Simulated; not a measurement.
# Dielectric response of SiC (10-10) films, part 2 of 6

How well do thin wurtzite SiC (10-10) films screen a perpendicular field?

Plane-wave DFT, PBE, built-in PAW (the session's first sound run).

So far. Step 2 (Relaxation, 12 atoms, units 3): The gap is 1.42 eV, with the valence edge 5.42 eV and the conduction edge 4.00 eV under the upper vacuum level.

### Step 3. The relaxed film, single point, 12 atoms, units 3

The film was relaxed beforehand; a single point on the relaxed positions gives its levels and potential.

input.yaml

```yaml
crystal:
  lattice:
    - [3.08, 0.0, 0.0]
    - [0.0, 5.05, 0.0]
    - [0.0, 0.0, 24.2238359019]
  atoms:
    - { symbol: Si, position: [0.0, 0.0233815648, 0.3814792391] }
    - { symbol: C, position: [0.0, 0.3653669837, 0.3741895401] }
    - { symbol: Si, position: [0.5, 0.4913093026, 0.4045410392] }
    - { symbol: C, position: [0.5, 0.8650714966, 0.4062395562] }
    - { symbol: Si, position: [0.5, 0.0025679092, 0.4827342851] }
    - { symbol: C, position: [0.5, 0.3773029077, 0.4817808676] }
    - { symbol: Si, position: [0.0, 0.5025678776, 0.5172657361] }
    - { symbol: C, position: [0.0, 0.8773028867, 0.5182191092] }
    - { symbol: Si, position: [0.0, -0.0086907092, 0.5954589769] }
    - { symbol: C, position: [0.0, 0.3650714503, 0.593760413] }
    - { symbol: Si, position: [0.5, 0.5233814252, 0.6185207885] }
    - { symbol: C, position: [0.5, 0.8653669049, 0.625810449] }
kpoints:
  mp_grid: { grid: [8, 6, 1] }
hamiltonian:
  xc: pbe
scf:
  occupations: { method: fixed }
  convergence: { dr2_threshold: 1.0e-09 }
efield:
  axis: 3
  dipole_correction: true
  ramp_position: 0.97
  ramp_width: 0.06
output:
  eigenvalues: true
  write_potential: true
  write_density: true
  volumetric_format: npy
```

The run is started by

```
$ dft run input.yaml --threads 4 --pin off --max-ram 16384MiB --backend cpu --events-out ev --progress --plain --runs-dir out
```

Numbers of over 12 decimals in the logs are rounded to 6 here.

What it wrote:

```text
[...]
Crystal: 12 atoms, lattice volume = 376.778 Å³
Basis set: ecut = 420 eV, 7343 PW (Γ)
Bands: 36, of which v1, the nominal top of the filled ones, is band 24 counted from 1 (23 counted from 0)
Symmetry: 2 space group operations
k-points: 20 of 48 (time reversal used)
[...]
SCF iter   1: F=—  HF=-5318.340954 eV  |F-HF|=—  |Δ(HF+E_count)|=         —  Δρ=2.95e-3  dr2=3.47e-2  ethr=1.77e-3  p=0.000 e·Å  D=1.72e-7 V/Å  ΔV_dip=-0.00 eV  dr2_dipole=1.92e-8  V_vac-E_F(+/−)=5.27/5.27 eV  ⟨swp⟩=5.0  Hψ=3475  notcnv=0  defer=199
[...]
SCF iter   2: F=—  HF=-5318.336651 eV  |F-HF|=—  |Δ(HF+E_count)|=   4.30e-3  Δρ=1.36e-3  dr2=7.25e-3  ethr=7.22e-5  p=0.000 e·Å  D=2.89e-5 V/Å  ΔV_dip=-0.00 eV  dr2_dipole=4.11e-8  V_vac-E_F(+/−)=5.38/5.38 eV  ⟨swp⟩=2.7  Hψ=1330  notcnv=0  defer=200
density mixer auto → msr1: gapped (density of states about μ 0.09 of a free-electron gas's, 36 screened modes)
SCF iter   3: F=—  HF=-5318.337203 eV  |F-HF|=—  |Δ(HF+E_count)|=   5.53e-4  Δρ=6.32e-4  dr2=1.48e-3  ethr=1.51e-5  p=-0.000 e·Å  D=-1.73e-5 V/Å  ΔV_dip=0.00 eV  dr2_dipole=1.77e-8  V_vac-E_F(+/−)=5.38/5.38 eV  ⟨swp⟩=2.6  Hψ=1033  notcnv=0  defer=200
[...]
SCF iter  11: F=-5318.337692 eV  HF=-5318.337692 eV  |F-HF|=8.64e-11  |Δ(HF+E_count)|=  6.68e-10  Δρ=1.17e-7  dr2=6.12e-11  ethr=2.08e-12  p=0.000 e·Å  D=1.89e-7 V/Å  ΔV_dip=-0.00 eV  dr2_dipole=3.75e-12  V_vac-E_F(+/−)=5.42/5.42 eV  ⟨swp⟩=19.1  Hψ=4516  notcnv=0
SCF 1 converged in 11 iterations: F = -5318.337692 eV  dr2 = 6.12e-11
[...]
SCF converged after 11 iterations
Free energy (F): -5318.337692 eV
[...]
Internal energy: -5318.337692 eV  (E = F + TS)
E sigma→0 (E₀):  -5318.337692 eV
Fermi energy:    -0.415842 eV
Dipole field:    D = 0.000002 V/Å  (p = 0.000004 e·Å, saw-weighted, corrected)
Work function:   Φ+ = 5.4176 eV   Φ− = 5.4176 eV
[...]
--- Band table (eV; the first three rows and the last of 20) ---
  k-point 0: bands = [... 20 lower, -1.1975, -1.1425, -0.7961, -0.4379, 1.9867, 2.1767, 2.6755, 3.3428, ... 8 higher]
  k-point 1: bands = [... 20 lower, -1.5550, -1.2378, -0.9297, -0.5742, 1.9685, 2.2229, 2.5826, 3.0843, ... 8 higher]
  k-point 2: bands = [... 20 lower, -1.8163, -1.3278, -1.2621, -0.7578, 1.8250, 2.0460, 2.7875, 2.9576, ... 8 higher]
  k-point 19: bands = [... 20 lower, -2.5850, -2.5850, -0.8692, -0.8692, 1.0001, 1.0001, 3.2382, 3.2382, ... 8 higher]
```

It took 11 s on 4 threads of Arm Neoverse V1, shared host; peak memory 0.8 GiB.

In the SCF lines HF is the Harris–Foulkes energy and dr2 the Hartree energy of the density residual, in eV; the loop may stop once dr2 is under the threshold and the program's other checks hold. Hψ counts applications of the Hamiltonian.

Numbers from this step:

| Property | Result |
| --- | --- |
| dipole along the normal | 4.35e-6 e·Å |

Running mean over 2.667 Å of the planar mean; the ramp of the sawtooth is left out. The electron's electrostatic potential energy less the highest filled level by z:

| z (Å) | electron's electrostatic potential energy less the highest filled level (eV) |
| --- | --- |
| 3.0 | 5.42 |
| 3.5 | 5.42 |
| 4.0 | 5.42 |
| 4.5 | 5.42 |
| 5.0 | 5.42 |
| 5.5 | 5.41 |
| 6.0 | 5.38 |
| 6.5 | 5.29 |
| 7.0 | 4.90 |
| 7.5 | 3.41 |
| 8.0 | 0.132 |
| 8.5 | -3.78 |
| 9.0 | -6.57 |
| 9.5 | -7.61 |
| 10.0 | -8.23 |
| 10.5 | -8.51 |
| 11.0 | -8.03 |
| 11.5 | -7.76 |
| 12.0 | -7.83 |
| 12.5 | -7.79 |
| 13.0 | -7.83 |
| 13.5 | -8.34 |
| 14.0 | -8.45 |
| 14.5 | -7.88 |
| 15.0 | -7.18 |
| 15.5 | -5.26 |
| 16.0 | -1.64 |
| 16.5 | 2.12 |
| 17.0 | 4.46 |
| 17.5 | 5.18 |
| 18.0 | 5.36 |
| 18.5 | 5.40 |
| 19.0 | 5.41 |
| 19.5 | 5.42 |
| 20.0 | 5.42 |
| 20.5 | 5.42 |
| 21.0 | 5.42 |

The gap is 1.42 eV, with the valence edge 5.42 eV and the conduction edge 4.00 eV under the upper vacuum level.

### Step 4. Single point, 12 atoms, units 3, field 0.05 V/Å

A sawtooth potential applies the field, turning back in the middle of the vacuum. With the dipole correction the typed value is the field outside the slab. The induced dipole is small, so the SCF threshold is tight.

input.yaml: that of step 3 with these lines changed.

```diff
@@ -24,3 +24,3 @@
   occupations: { method: fixed }
-  convergence: { dr2_threshold: 1.0e-09 }
+  convergence: { dr2_threshold: 1.0e-10 }
 efield:
@@ -30,4 +30,4 @@
   ramp_width: 0.06
+  amplitude: 0.05
 output:
-  eigenvalues: true
   write_potential: true
```

What it wrote:

```text
[...]
Crystal: 12 atoms, lattice volume = 376.778 Å³
Basis set: ecut = 420 eV, 7343 PW (Γ)
Bands: 36, of which v1, the nominal top of the filled ones, is band 24 counted from 1 (23 counted from 0)
Symmetry: 2 space group operations
k-points: 20 of 48 (time reversal used)
[...]
SCF iter   1: F=—  HF=-5331.464785 eV  |F-HF|=—  |Δ(HF+E_count)|=         —  Δρ=9.27e-2  dr2=4.46e1  ethr=3.10e-3  p=0.036 e·Å  D=1.75e-2 V/Å  ΔV_dip=-0.42 eV  dr2_dipole=2.15e-4  V_vac-E_F(+/−)=10.39/9.71 eV  ⟨swp⟩=5.7  Hψ=3763  notcnv=0  defer=187
[...]
SCF iter  14: F=-5318.338533 eV  HF=-5318.338533 eV  |F-HF|=1.18e-11  |Δ(HF+E_count)|=  2.53e-10  Δρ=1.25e-7  dr2=3.51e-11  ethr=1.00e-12  p=0.034 e·Å  D=1.62e-2 V/Å  ΔV_dip=-0.39 eV  dr2_dipole=4.23e-14  V_vac-E_F(+/−)=5.76/5.04 eV  ⟨swp⟩=21.1  Hψ=5326  notcnv=0
SCF 1 converged in 14 iterations: F = -5318.338533 eV  dr2 = 3.51e-11
[...]
SCF converged after 14 iterations
[...]
Free energy (F): -5318.338533 eV
[...]
Internal energy: -5318.338533 eV  (E = F + TS)
E sigma→0 (E₀):  -5318.338533 eV
Fermi energy:    -0.415661 eV
Dipole field:    D = 0.016154 V/Å  (p = 0.033636 e·Å, saw-weighted, corrected)
Work function:   not extracted (applied field tilts the vacuum); planar V_es + V_field profile in the machine report
[...]
--- Band table (eV; the first three rows and the last of 20) ---
  k-point 0: bands = [... 20 lower, -1.1976, -1.1429, -0.7962, -0.4378, 1.9848, 2.1778, 2.6755, 3.3425, ... 8 higher]
  k-point 1: bands = [... 20 lower, -1.5550, -1.2382, -0.9297, -0.5741, 1.9666, 2.2242, 2.5826, 3.0841, ... 8 higher]
  k-point 2: bands = [... 20 lower, -1.8165, -1.3283, -1.2621, -0.7576, 1.8225, 2.0480, 2.7872, 2.9574, ... 8 higher]
  k-point 19: bands = [... 20 lower, -2.5854, -2.5847, -0.8852, -0.8534, 0.9845, 1.0155, 3.2340, 3.2417, ... 8 higher]
```

Elapsed: 12 s, on 4 threads; peak memory 0.78 GiB.

This step gave:

```
gap on the k-mesh       : 1.400 eV
dipole along the normal : 0.03364 e·Å
```

The dipole is 0.0336 e·Å, and the gap on the mesh 1.400 eV.

### Step 5. Single point, 12 atoms, units 3, field -0.05 V/Å

input.yaml: that of step 4 with these lines changed.

```diff
@@ -30,3 +30,3 @@
   ramp_width: 0.06
-  amplitude: 0.05
+  amplitude: -0.05
 output:
```

What it wrote:

```text
[...]
Crystal: 12 atoms, lattice volume = 376.778 Å³
Basis set: ecut = 420 eV, 7343 PW (Γ)
Bands: 36, of which v1, the nominal top of the filled ones, is band 24 counted from 1 (23 counted from 0)
Symmetry: 2 space group operations
k-points: 20 of 48 (time reversal used)
[...]
k-point 0: bands = [... 20 lower, -1.1976, -1.1429, -0.7962, -0.4378, 1.9848, 2.1778, 2.6755, 3.3425, ... 8 higher]
  k-point 1: bands = [... 20 lower, -1.5550, -1.2382, -0.9297, -0.5741, 1.9666, 2.2242, 2.5826, 3.0841, ... 8 higher]
  k-point 2: bands = [... 20 lower, -1.8165, -1.3283, -1.2621, -0.7576, 1.8225, 2.0480, 2.7872, 2.9574, ... 8 higher]
  k-point 19: bands = [... 20 lower, -2.5854, -2.5847, -0.8852, -0.8534, 0.9845, 1.0155, 3.2340, 3.2417, ... 8 higher]
[key lines of the parts left out:]
SCF converged after 14 iterations
Free energy (F): -5318.338533 eV
Fermi energy:    -0.415660 eV
Dipole field:    D = -0.016153 V/Å  (p = -0.033633 e·Å, saw-weighted, corrected)
```

Elapsed: 12 s, on 4 threads; peak memory 0.78 GiB.

The dipole is -0.0336 e·Å, and the gap on the mesh 1.400 eV.

### Step 6. Response with the atoms held, 12 atoms, units 3

This step: plane-wave DFT, PBE, built-in PAW; response to a field along the normal, atoms held.

The two fields give this film's response with the atoms held: the electronic part.

This step gave:

| Item | Value |
| --- | --- |
| equivalent conductor thickness p/(ε₀AE) | 7.826 Å |
| distance between the outer atoms | 6.095 Å |
| thickness | 8.002 Å |

Local field over the applied field, running mean. From the potentials at -0.05 and 0.05 V/Å; running mean over 2.667 Å, taken twice. Local field over applied field against z:

| z (Å) | local field over applied field |
| --- | --- |
| 4.19 | 0.997 |
| 4.64 | 0.993 |
| 5.08 | 0.984 |
| 5.53 | 0.964 |
| 5.83 | 0.942 |
| 6.28 | 0.891 |
| 6.73 | 0.816 |
| 7.18 | 0.717 |
| 7.63 | 0.600 |
| 8.07 | 0.475 |
| 8.52 | 0.356 |
| 8.97 | 0.257 |
| 9.27 | 0.205 |
| 9.72 | 0.148 |
| 10.17 | 0.115 |
| 10.62 | 0.101 |
| 11.07 | 0.0982 |
| 11.51 | 0.0987 |
| 11.96 | 0.0989 |
| 12.26 | 0.0989 |
| 12.71 | 0.0987 |
| 13.16 | 0.0982 |
| 13.61 | 0.101 |
| 14.06 | 0.115 |
| 14.50 | 0.148 |
| 14.95 | 0.205 |
| 15.25 | 0.257 |
| 15.70 | 0.356 |
| 16.15 | 0.475 |
| 16.60 | 0.600 |
| 17.05 | 0.717 |
| 17.50 | 0.816 |
| 17.94 | 0.891 |
| 18.39 | 0.942 |
| 18.69 | 0.964 |
| 19.14 | 0.984 |
| 19.59 | 0.993 |
| 20.04 | 0.997 |

The induced electron density oscillates, so the rows of the table below give means over windows of 1 Å about each position, cut where the curve ends. Its maxima inside the range that stand out by 2 % of the span (Å: e/Å³ per V/Å): 8.1: 0.00338, 11.7: 0.00125, 14.4: 9.5e-4. Its minima: 9.9: -9.5e-4, 12.6: -0.00125, 16.1: -0.00338.

Electrons, planar mean, per unit field. The induced electron density by z; means over each step:

| z (Å) | induced electron density (e/Å³ per V/Å) |
| --- | --- |
| 5 | 2.8e-5 |
| 6 | 2.0e-4 |
| 7 | 0.00112 |
| 8 | 0.00296 |
| 9 | 0.00111 |
| 10 | -6.5e-4 |
| 11 | 1.3e-4 |
| 12 | 2.5e-4 |
| 13 | -4.2e-4 |
| 14 | 5.9e-4 |
| 15 | -5.3e-4 |
| 16 | -0.00289 |
| 17 | -0.00154 |
| 18 | -3.0e-4 |
| 19 | -4.5e-5 |
| 20 | -7.8e-6 |

By hand: between -0.05 and 0.05 V/Å the dipole changes by 0.06727 e·Å, a slope of 0.6727 e·Å²/V. A perfect conductor of thickness t has p = ε₀AEt, so t = 180.95 × 0.6727 / 15.554 = 7.83 Å (e/ε₀ = 180.95 V·Å, A in Å²).

The induced dipole is that of a conductor 7.83 Å thick.

### Step 7. Field on, atoms free, 12 atoms, field 0.05 V/Å

This step: plane-wave DFT, PBE, built-in PAW.

Now the atoms may follow the field. A weak field makes forces of meV/Å to tens of meV/Å, so the force tolerance is set well below the usual one.

input.yaml: that of step 5 with these lines changed.

```diff
@@ -30,3 +30,6 @@
   ramp_width: 0.06
-  amplitude: -0.05
+  amplitude: 0.05
+relax:
+  f_tol: 0.0006
+  max_steps: 70
 output:
```

What it wrote:

```text
[...]
Crystal: 12 atoms, lattice volume = 376.778 Å³
Basis set: ecut = 420 eV, 7343 PW (Γ), exchange–correlation on 48×72×324 points (8 copies of the dense FFT grid, shifted against one another)
Bands: 36, of which v1, the nominal top of the filled ones, is band 24 counted from 1 (23 counted from 0)
Symmetry: 2 space group operations
k-points: 20 of 48 (time reversal used)
[...]
SCF iter   1: F=—  HF=-5331.465564 eV  |F-HF|=—  |Δ(HF+E_count)|=         —  Δρ=9.27e-2  dr2=4.46e1  ethr=3.10e-3  p=0.036 e·Å  D=1.75e-2 V/Å  ΔV_dip=-0.42 eV  dr2_dipole=2.14e-4  V_vac-E_F(+/−)=10.39/9.71 eV  ⟨swp⟩=5.7  Hψ=3740  notcnv=0  defer=187
[...]
SCF iter  14: F=-5318.338706 eV  HF=-5318.338706 eV  |F-HF|=3.27e-11  |Δ(HF+E_count)|=  2.74e-10  Δρ=1.26e-7  dr2=3.55e-11  ethr=1.00e-12  p=0.034 e·Å  D=1.62e-2 V/Å  ΔV_dip=-0.39 eV  dr2_dipole=4.63e-14  V_vac-E_F(+/−)=5.76/5.04 eV  ⟨swp⟩=8.2  Hψ=3996  notcnv=0
SCF 1 converged in 14 iterations: F = -5318.338706 eV  dr2 = 3.55e-11
[...]
relax step   1: F+E_penalty+E_count = -5318.33870636 eV  Δ(F+E_penalty+E_count) = +0.000e0 eV  max|allowed force component| = 1.822e-2 eV/Å  Δτ_max = 0.0000 Å  (14 SCF iters, accepted)
[...]
SCF iter   7: F=-5318.338733 eV  HF=-5318.338733 eV  |F-HF|=5.82e-11  |Δ(HF+E_count)|=  1.07e-10  Δρ=1.22e-7  dr2=4.64e-11  ethr=1.00e-12  p=0.034 e·Å  D=1.65e-2 V/Å  ΔV_dip=-0.40 eV  dr2_dipole=2.95e-12  V_vac-E_F(+/−)=5.76/5.05 eV  ⟨swp⟩=8.1  Hψ=4015  notcnv=0
SCF 2 converged in 7 iterations: F = -5318.338733 eV  dr2 = 4.64e-11
relax step   2: F+E_penalty+E_count = -5318.33873318 eV  Δ(F+E_penalty+E_count) = -2.682e-5 eV  max|allowed force component| = 9.165e-3 eV/Å  Δτ_max = 0.0008 Å  (7 SCF iters, accepted)
SCF iter   1: F=—  HF=-5318.338616 eV  |F-HF|=—  |Δ(HF+E_count)|=         —  Δρ=5.97e-5  dr2=2.29e-5  ethr=4.11e-7  p=0.034 e·Å  D=1.65e-2 V/Å  ΔV_dip=-0.40 eV  dr2_dipole=6.43e-6  V_vac-E_F(+/−)=5.76/5.05 eV  ⟨swp⟩=2.9  Hψ=1518  notcnv=0  defer=200
[...]
SCF iter   7: F=-5318.338742 eV  HF=-5318.338742 eV  |F-HF|=4.73e-11  |Δ(HF+E_count)|=  2.59e-10  Δρ=1.58e-7  dr2=7.30e-11  ethr=1.00e-12  p=0.035 e·Å  D=1.68e-2 V/Å  ΔV_dip=-0.41 eV  dr2_dipole=1.08e-13  V_vac-E_F(+/−)=5.75/5.05 eV  ⟨swp⟩=6.7  Hψ=4395  notcnv=0
SCF 3 converged in 7 iterations: F = -5318.338742 eV  dr2 = 7.30e-11
relax step   3: F+E_penalty+E_count = -5318.33874175 eV  Δ(F+E_penalty+E_count) = -8.566e-6 eV  max|allowed force component| = 1.178e-3 eV/Å  Δτ_max = 0.0007 Å  (7 SCF iters, accepted)
SCF iter   1: F=—  HF=-5318.338615 eV  |F-HF|=—  |Δ(HF+E_count)|=         —  Δρ=1.82e-5  dr2=1.33e-6  ethr=4.99e-8  p=0.035 e·Å  D=1.68e-2 V/Å  ΔV_dip=-0.41 eV  dr2_dipole=9.89e-9  V_vac-E_F(+/−)=5.75/5.05 eV  ⟨swp⟩=2.5  Hψ=1467  notcnv=0  defer=174
[...]
SCF iter   6: F=-5318.338742 eV  HF=-5318.338742 eV  |F-HF|=3.73e-11  |Δ(HF+E_count)|=  4.82e-11  Δρ=1.43e-7  dr2=7.00e-11  ethr=1.00e-12  p=0.035 e·Å  D=1.68e-2 V/Å  ΔV_dip=-0.41 eV  dr2_dipole=7.51e-12  V_vac-E_F(+/−)=5.75/5.05 eV  ⟨swp⟩=6.6  Hψ=4175  notcnv=0
SCF 4 converged in 6 iterations: F = -5318.338742 eV  dr2 = 7.00e-11
relax step   4: F+E_penalty+E_count = -5318.33874205 eV  Δ(F+E_penalty+E_count) = -3.063e-7 eV  max|allowed force component| = 3.413e-4 eV/Å  Δτ_max = 0.0002 Å  (6 SCF iters, accepted)
NSCF: frozen V_eff on 20 k-points
[...]
SCF converged after 6 iterations
[...]
Free energy (F): -5318.338742 eV
[...]
Internal energy: -5318.338742 eV  (E = F + TS)
E sigma→0 (E₀):  -5318.338742 eV
Fermi energy:    -0.416011 eV
Dipole field:    D = 0.016829 V/Å  (p = 0.035042 e·Å, saw-weighted, corrected)
Work function:   not extracted (applied field tilts the vacuum); planar V_es + V_field profile in the machine report
[...]
--- Forces (eV/Å), atoms counted from 1 ---
  atom   1  Si     0.00000000     0.00004246    -0.00015673
  atom   2  C      0.00000000    -0.00011874     0.00002813
  atom   3  Si     0.00000000    -0.00003879    -0.00034097
  atom   4  C      0.00000000     0.00000474     0.00004288
  atom   5  Si     0.00000000    -0.00023860    -0.00000626
  atom   6  C      0.00000000    -0.00002225     0.00024347
  atom   7  Si     0.00000000     0.00024957     0.00024958
  atom   8  C      0.00000000     0.00011505     0.00010917
  atom   9  Si     0.00000000    -0.00001831    -0.00011623
  atom  10  C      0.00000000     0.00001207    -0.00001000
  atom  11  Si     0.00000000    -0.00000831    -0.00008678
  atom  12  C      0.00000000     0.00002637     0.00004743
  max |Σ_I F_I| component: 5.27e-6 eV/Å
--- Band table (eV; the first three rows and the last of 20) ---
  k-point 0: bands = [... 20 lower, -1.1982, -1.1429, -0.7964, -0.4381, 1.9863, 2.1768, 2.6753, 3.3418, ... 8 higher]
  k-point 1: bands = [... 20 lower, -1.5548, -1.2382, -0.9300, -0.5743, 1.9682, 2.2233, 2.5822, 3.0833, ... 8 higher]
  k-point 2: bands = [... 20 lower, -1.8161, -1.3282, -1.2624, -0.7578, 1.8245, 2.0470, 2.7867, 2.9568, ... 8 higher]
  k-point 19: bands = [... 20 lower, -2.5869, -2.5847, -0.8804, -0.8583, 0.9920, 1.0081, 3.2341, 3.2410, ... 8 higher]
--- Relaxed structure (4 steps of the walk, 4 accepted, 0 SCFs on fresh bases) ---
  F+E_penalty+E_count = -5318.33874205 eV   max|allowed force component| = 3.413e-4 eV/Å
  atoms:
    - { symbol: Si, position: [0.0, 0.023462, 0.381517] }
    - { symbol: C, position: [0.0, 0.365440, 0.374149] }
    - { symbol: Si, position: [0.5, 0.491330, 0.404556] }
    - { symbol: C, position: [0.5, 0.865087, 0.406230] }
    - { symbol: Si, position: [0.5, 0.0025857, 0.482754] }
    - { symbol: C, position: [0.5, 0.377314, 0.481768] }
    - { symbol: Si, position: [0.0, 0.502556, 0.517286] }
    - { symbol: C, position: [0.0, 0.877292, 0.518206] }
    - { symbol: Si, position: [0.0, -0.00869271, 0.595463] }
    - { symbol: C, position: [0.0, 0.365040, 0.593755] }
    - { symbol: Si, position: [0.5, 0.523306, 0.618550] }
    - { symbol: C, position: [0.5, 0.865280, 0.625765] }
```

It took 26 s on 4 threads; peak memory 0.74 GiB.

Hardly anything moved in the relaxation; the energy changed by under 0.2 meV an atom.

Numbers from this step:

| Quantity | Value |
| --- | --- |
| gap on the k-mesh | 1.408 eV |
| dipole along the normal | 0.03504 e·Å |

The relaxation took 4 steps and lowered the energy by 3.6e-5 eV; the largest force on the free atoms ends at 3.4e-4 eV/Å.

The dipole is 0.0350 e·Å, and the gap on the mesh 1.408 eV.

### Step 8. Field on, atoms free, 12 atoms, field -0.05 V/Å

The opposite sign, again from the field-free geometry; the difference of the two cancels what relaxes without a field.

input.yaml: that of step 7 with these lines changed.

```diff
@@ -30,3 +30,3 @@
   ramp_width: 0.06
-  amplitude: 0.05
+  amplitude: -0.05
 relax:
```

What it wrote:

```text
[...]
Crystal: 12 atoms, lattice volume = 376.778 Å³
Basis set: ecut = 420 eV, 7343 PW (Γ), exchange–correlation on 48×72×324 points (8 copies of the dense FFT grid, shifted against one another)
Bands: 36, of which v1, the nominal top of the filled ones, is band 24 counted from 1 (23 counted from 0)
Symmetry: 2 space group operations
k-points: 20 of 48 (time reversal used)
[...]
- { symbol: Si, position: [0.5, 0.0025565, 0.482714] }
    - { symbol: C, position: [0.5, 0.377292, 0.481794] }
    - { symbol: Si, position: [0.0, 0.502586, 0.517246] }
    - { symbol: C, position: [0.0, 0.877314, 0.518232] }
    - { symbol: Si, position: [0.0, -0.00866961, 0.595444] }
    - { symbol: C, position: [0.0, 0.365087, 0.593770] }
    - { symbol: Si, position: [0.5, 0.523462, 0.618483] }
    - { symbol: C, position: [0.5, 0.865440, 0.625851] }
[key lines of the parts left out:]
SCF converged after 6 iterations
Free energy (F): -5318.338742 eV
Fermi energy:    -0.416011 eV
Dipole field:    D = -0.016829 V/Å  (p = -0.035042 e·Å, saw-weighted, corrected)
```

Elapsed: 25 s, on 4 threads; peak memory 0.73 GiB; 99 s of CPU time.

No atom moved by 0.005 Å in the relaxation.

The relaxation took 4 steps and lowered the energy by 3.6e-5 eV; the largest force on the free atoms ends at 3.4e-4 eV/Å.

The dipole is -0.0350 e·Å, and the gap on the mesh 1.408 eV.

### Step 9. Response with the atoms relaxed, 12 atoms, units 3

This step: plane-wave DFT, PBE, built-in PAW; response to a field along the normal, atoms relaxed.

The two relaxed runs give the static response.

This step gave:

```
equivalent conductor thickness p/(ε₀AE) : 8.153 Å
```

Local field over the applied field, running mean. From the potentials at -0.05 and 0.05 V/Å; running mean over 2.667 Å, taken twice. Table of local field over applied field by z:

| z (Å) | local field over applied field |
| --- | --- |
| 4.19 | 0.997 |
| 4.64 | 0.993 |
| 5.08 | 0.984 |
| 5.53 | 0.966 |
| 5.83 | 0.944 |
| 6.28 | 0.891 |
| 6.73 | 0.819 |
| 7.18 | 0.714 |
| 7.63 | 0.584 |
| 8.07 | 0.449 |
| 8.52 | 0.325 |
| 8.97 | 0.222 |
| 9.27 | 0.161 |
| 9.72 | 0.0966 |
| 10.17 | 0.0738 |
| 10.62 | 0.0643 |
| 11.07 | 0.0603 |
| 11.51 | 0.0601 |
| 11.96 | 0.0659 |
| 12.26 | 0.0659 |
| 12.71 | 0.0601 |
| 13.16 | 0.0603 |
| 13.61 | 0.0643 |
| 14.06 | 0.0738 |
| 14.50 | 0.0965 |
| 14.95 | 0.161 |
| 15.25 | 0.222 |
| 15.70 | 0.325 |
| 16.15 | 0.449 |
| 16.60 | 0.584 |
| 17.05 | 0.714 |
| 17.50 | 0.819 |
| 17.94 | 0.891 |
| 18.39 | 0.944 |
| 18.69 | 0.966 |
| 19.14 | 0.984 |
| 19.59 | 0.993 |
| 20.04 | 0.997 |

The induced dipole is that of a conductor 8.15 Å thick.

[end of part 2 of 6]

[Logs are printed without paths, hosts, clocks, repeated set-up lines and the standing remarks that a program may print on its own settings, such as how far it seeks lower states.]

[Hosts, paths, dates, database ids (printed as entryN), source tags and the programs' standing remarks are cut or masked in the printed files.]

[Maps of the electrostatic potential energy from the program leave out the sawtooth potential of an applied field or a dipole correction, so their vacuum need not be flat; planar profiles and work functions include it.]
